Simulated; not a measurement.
Relaxed free-standing sheet of TaSO (a trial structure of the 1T type):

```
Ta O S
1.0
     3.18044    0.00000    0.00000
    -1.59022    2.75434    0.00000
     0.00000    0.00000   32.00000
Ta O S
1 1 1
Direct
  0.00000 0.00000 0.50600
  0.33333 0.66667 0.53849
  0.66667 0.33333 0.45551
```

Level of theory: DFT PBE+D3(BJ), scalar-relativistic, plane waves, PAW. Cutoff 420 eV; k points 15×15×1 on the computed 3-atom cell (Γ-centred); Gaussian smearing, width 0.10 eV; no spin polarisation. No periodic images along c.

```json
{"Band gap on the sampled k points": "none (metal)", "Work function": "5.00 eV (top face), 4.76 eV (bottom face)", "Bader charges (e)": "Ta1 2.13, O2 -1.22, S3 -0.91"}
```

Spin-orbit coupling is left out, which matters for the bands of heavy elements. Spin polarisation was left out, and a magnetic state may lie lower.

Time and hardware: the PBE+D3(BJ) single point behind this (3 atoms in its input) took 99 s on one thread (processor not recorded). The program was a development build.
